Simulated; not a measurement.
## Understanding BaPaO₃ (perovskite structure) from first principles

Computed with an electronic-structure code (plane waves, PAW, 420 eV cutoff): PBE+U (U_eff = 3 eV on Pa 5f), scalar-relativistic, collinear spin, Γ-centred 4×4×4 mesh, 0.05 eV Gaussian smearing. The datasets are the program's generated set soft_2.

This is a trial structure made by placing the elements on a prototype's sites, so it needn't be the stable form. The ideal cubic cell shuts out tilts of the octahedra, which such structures often take.

The relaxed structure (symmetry read at 0.01 Å). It takes space group Pm-3m (No. 221, cubic). Conventional cell: a = 4.540 Å, b = 4.540 Å, c = 4.540 Å, α = 90.00°, β = 90.00°, γ = 90.00°. Around Ba (site symmetry m-3m) lie 12 O at 3.21 Å. Pa (site symmetry m-3m) has 6 O at 2.27 Å as nearest neighbours. O (site symmetry 4/mmm) has 2 Pa at 2.27 Å as nearest neighbours. (Neighbours are counted to 15 % beyond the shortest distance.)

Results at this level of theory:

| Property | Result |
| --- | --- |
| Volume | 18.72 Å³/atom |
| Band gap | 1.49 eV |
| Smallest direct gap | 1.49 eV (over both spins) |
| Magnetic state | ferromagnetic (the only order tried) |
| Site spin moments | Pa 0.75 μB |
| Spin moment of the cell | 1.00 μB |
| Bader charges | Ba 1.54; Pa 2.56; O -1.37 e |
| f electrons (orthogonalised atomic orbitals) | Pa 1.82 |
| Bulk modulus (Birch–Murnaghan) | 114 GPa |
| Pressure derivative B0′ | 4.0 |
| Shear modulus (Hill) | 53 GPa |
| Young's modulus | 139 GPa |
| Poisson's ratio | 0.30 |
| Elastically stable | yes |

Formal charges Ba²⁺, Pa⁴⁺, O²⁻ leave Pa⁴⁺ with an open 5f¹ shell. A part-filled shell gives a gap only if something splits it: here the Hubbard U pushes the occupied f orbitals down and the empty ones up, perhaps past the metal's d band, and the gap is 1.49 eV.

Question: What moment should the f shell carry?

Answer: Hund's first rule gives Pa⁴⁺ with 1 f electron 1 unpaired spin, a spin moment of 1 μB; the run has 0.75 μB on Pa (atomic spheres) and 1.82 f electrons on orthogonalised orbitals. The cell's whole moment is 1.00 μB for each Pa, so the spin is fully polarised, and the shortfall is spin outside the integration region. Without spin–orbit coupling the orbital moment, which opposes the spin in such a shell (free ion: L = 3 beside 2S = 1), is missing, so this isn't the moment that neutrons would see.

Question: What fixes the bond lengths?

Answer: Shannon's ionic radii give a check on the bond lengths: Ba²⁺ with 12 neighbours 1.61 Å + O²⁻ 1.40 Å = 3.01 Å against a computed mean of 3.21 Å; Pa⁴⁺ with 6 neighbours 0.90 Å + O²⁻ 1.40 Å = 2.30 Å against a computed mean of 2.27 Å. The largest miss is 7 %; bonds longer than the sum point to crowding of the anions, a structure that doesn't suit these ions, or a functional that overestimates volumes.

Bader charges against formal ones: Ba +1.54 (+2), Pa +2.56 (+4), O −1.37 (−2). The cations give up 68 % of the formal charge; Bader charges stay under formal ones because the anions' density reaches into the cations' basins.

Question: How stiff is it, in energy terms?

Answer: B0·V0 = 114.4 GPa × 18.72 Å³ = 13.36 eV/atom sets the scale: near the minimum ΔE ≈ ½ B0 V0 x², with x = V/V0 − 1, and a pressure of 1.1 GPa squeezes the volume by about 1 %. At the ends of the curve: x = −5.5 % predicts 20.2 meV/atom and the run gives 22.2; x = +10.0 % predicts 66.7 meV/atom and the run gives 56.8. The lopsidedness is anharmonic: atoms resist being pushed together more than being pulled apart.

Question: Which Debye temperature follows from the elastic moduli?

Answer: K = 115 GPa and G = 53 GPa (Hill). With a density of 7.387 g/cm³ (mean mass 83.3 u, 18.72 Å³/atom), K = 114.8 and G = 53.4 GPa from the unrounded constants, v_l = √((K + 4G/3)/ρ) = 5020 m/s and v_t = √(G/ρ) = 2690 m/s. The mean [(1/v_l³ + 2/v_t³)/3]^(−1/3) is 3000 m/s, and θ_D = (ħ/k_B)(6π²/V)^(1/3) v_m ≈ 340 K, with V the volume an atom.

Open d and f shells can converge to several self-consistent states; this is the one that the run reached. For elements this heavy, spin–orbit coupling would shift levels and gaps; it isn't included here. Site moments are of spin, integrated over atomic spheres. No antiparallel order was tried.

Time and hardware: 9 of the runs behind this (inputs of 5 atoms) needed 11 to 37 s of wall time each (median 12 s), on 4 threads (processor not recorded). For example: PBE+U single point (7 runs), 11 to 13 s each; PBE+U elastic-constant run, 29 s. Launch command: `dft run input.yaml --threads 4 --pin off --max-ram 6144MiB --backend cpu --events-out ev --progress --plain --runs-dir out`. Each time covers all that its run computed. The program was a development build.
